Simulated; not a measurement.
## SiO2 — electric field gradients

The cell is an entry of the Crystallography Open Database (COD) whose atoms were relaxed with PBE, the cell held.

Space group P3_121 (No. 152); a = 4.7750, c = 5.3046 Å, γ = 120.00°.

```csv
site,Wyckoff,site symmetry,x,y,z
Si,3b,.2.,0.4551,0.0000,0.8333
O,6c,1,0.4031,0.2910,0.7335
```

One atom of each set is listed.

Computed with an electronic-structure code: DFT, LDA, plane waves and PAW, scalar-relativistic, 420 eV cutoff, Γ-centred 7×7×6 k-points, Fermi–Dirac smearing 0.02 eV.

C_Q = eQV_zz/h, which is 24.18 MHz for Q = 1 b and V_zz = 10²¹ V/m²; η = (V_xx − V_yy)/V_zz.

O-17: I = 5/2, Q = -25.58 mb. Nuclear quadrupole moments: year-2017 set (Pyykkö).

| site | atoms | first shell | V_xx, V_yy, V_zz (10²¹ V/m²) | η | C_Q (MHz) |
| --- | --- | --- | --- | --- | --- |
| Si | 3 | 4 O at 1.62–1.63 Å | 0.13, 0.43, -0.56 | 0.55 | – |
| O | 6 | 2 Si at 1.62–1.63 Å, angle 135° | -2.81, -5.66, 8.47 | 0.34 | -5.24 |

At O V_zz runs parallel to the line that joins its two neighbours (within 1°).

Si has no stable isotope with a ground-state quadrupole moment in the table, so no C_Q is given.

The largest force is 0.4 eV/Å, so the atoms aren't at the calculated equilibrium and relaxing them would move these values. The cell is 7 % smaller than that of α-quartz at ambient conditions, so the entry probably stands for a crystal under pressure.

Run time: the run behind this (9 atoms in its input) took 3 s (wall time) on 4 threads of Intel Xeon Platinum 8488C (Sapphire Rapids), with a peak memory of 0.48 GiB. The command was `dft run input.yaml --threads 4 --pin off --max-ram 8192MiB --backend cpu --events-out ev --progress --plain --runs-dir out`. The host was shared, and the program was a development build.
